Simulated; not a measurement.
Runs of the program on TiP. It takes space group C2/m (No. 12, monoclinic). The conventional cell has a = 4.308 Å, b = 3.858 Å, c = 4.693 Å, α = 90.00°, β = 114.93°, γ = 90.00°. Ti (site symmetry 2/m) is surrounded by 2 P at 2.35 Å. Around P (site symmetry 2/m) lie 2 Ti at 2.35 Å. The cell was built by a generator and needn't be a form met in nature.

```tsv
task	level	cell	cutoff (eV)	points for each segment of the path	gap on the mesh (eV)	pressure (GPa)	relaxed volume (Å³/atom)
band structure	HSEsol	as given	420	4	none	-7.9	-
single point	HF	as given	420	-	none	1.3	-
band structure	HSE03	as given	420	4	none	(b)	-
relaxation of cell and atoms	PBEsol0	relaxed	420	-	none	0.0	14.79
single point	r2SCAN0	as given	500	-	none	-5.6	-
relaxation of cell and atoms	PBE0	relaxed	420	-	none	0.0	15.14
single point	B3LYP	as given	420	-	none	-0.5	-
single point	PBE0	as given	420	-	none	(a)	-
relaxation of cell and atoms	HF	relaxed	420	-	none	0.0	(c)
single point	r2SCANh	as given	500	-	none	-4.3	-
single point	PBEsol0	as given	420	-	none	-8.8	-
single point	r2SCAN50	as given	500	-	none	-8.5	-
```

Alike in all rows: potentials or basis built-in PAW; no spin polarisation; k mesh 5 × 5 × 3; smearing fermi-dirac 0.05 eV; the mesh is coarse, so values aren't converged.

Fill in the values left out.

(a) -6.0; (b) -4.9; (c) 18.09.

Caveats: all runs use coarse meshes; the PAW data sets come from PBE, with cores solved anew for the run's functional, which leaves a small shift of forces and pressure; the thresholds are loose for stress (some runs); the plane-wave basis is chosen anew once the cell has moved, so the energies of steps on either side of that aren't comparable (some runs); the volume moved by over 15 % (some runs).

A gap of «none» marks a metal or a gap under the smearing width.

Timing: 12 timed runs behind this (inputs of 2 atoms) took 9.5 s to 6 min of wall time each (median 21 s), on 2 threads of AMD EPYC 7R13 (Zen 3) or Arm Neoverse V1, plus one NVIDIA H100 GPU for 10 of the runs. Of these: B3LYP single point, 9.5 s on one NVIDIA H100 GPU, with 2 threads; PBE0 single point, 15 s on 2 threads; HSE03 band structure, 28 s on one NVIDIA H100 GPU, with 2 threads; HF cell relaxation, 6 min on one NVIDIA H100 GPU, with 2 threads. This isn't a like-for-like benchmark. The hosts were shared, and the program was a development build.
